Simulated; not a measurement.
YAs, DFT, PBE, all-electron LAPW, scalar-relativistic, run on 1 thread of Intel(R) Xeon(R) Platinum 8259CL CPU @ 2.50GHz (Skylake/Cascade Lake) on a shared host.

The structure comes from a relaxation in the same program, started in the zincblende type. Whether it is a known phase or the ground state wasn't checked. The listed cell was then made from it by scaling, straining or moving an atom.

Command: `dft run input.yaml --threads 1 --pin off --max-ram 2048MiB --backend cpu --events-out ev --progress --plain --runs-dir out`

```yaml
crystal:
  lattice:
    - [0.0, 3.2567585416, 3.2567585416]
    - [3.2567585416, 0.0, 3.2567585416]
    - [3.2567585416, 3.2567585416, 0.0]
  atoms:
    - { symbol: "Y", position: [0.0, 0.0, 0.0] }
    - { symbol: As, position: [0.25, 0.25, 0.25] }
kpoints:
  mp_grid: { grid: [9, 9, 9] }
scf:
  occupations: { method: fermi_dirac, width: 0.03 }
hamiltonian:
  xc: pbe
  pseudopotentials: { kind: all_electron, lapw: { basis_error: 0.0005 } }
output:
  forces: true
  stress: true
  eigenvalues: true
```

Question: How large is the problem that the program sets up?

Answer: 35 irreducible k-points, 531 plane waves at Γ, 32 bands.

Question: Estimate the wall time.

Answer: 22 s of wall time for 7 SCF iterations. Times on shared machines scatter by tens of per cent.

Question: And the same cell and mesh by frozen-core PAW, asked for forces, stress, eigenvalues, efg, on the same hardware?

Answer: 6.4 s.
